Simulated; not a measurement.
# Relaxing lithium (hcp)

The calculation used DFT, PBE, plane waves (420 eV) with PAW, scalar-relativistic.

k-point mesh 12×12×6, Fermi-Dirac smearing 0.1 eV, no spin polarisation. Cell and atoms relax.

Starting structure:

```yaml
crystal:
  lattice:
    - [3.12643, 0.00000, 0.00000]
    - [-1.56321, 2.70756, 0.00000]
    - [0.00000, 0.00000, 5.10545]
  atoms:
    - { symbol: Li, position: [0.33333, 0.66667, 0.25000] }
    - { symbol: Li, position: [0.66667, 0.33333, 0.75000] }
```

Problem. What cell does the relaxation end in?

Solution. P6_3/mmc with a = 3.058 Å, c = 4.989 Å (c/a = 1.631); 20.20 Å³ per atom against 21.61 at the start (-6.5 %).

Problem. How much energy does the relaxation gain?

Solution. 3.5 meV per atom.

Cost: the PBE relaxation behind this (2 atoms in its input) took 7.4 s of wall time on one thread of Intel Xeon Platinum 8259CL (Skylake/Cascade Lake). The host was shared, so the time is rough. The program was a development build.
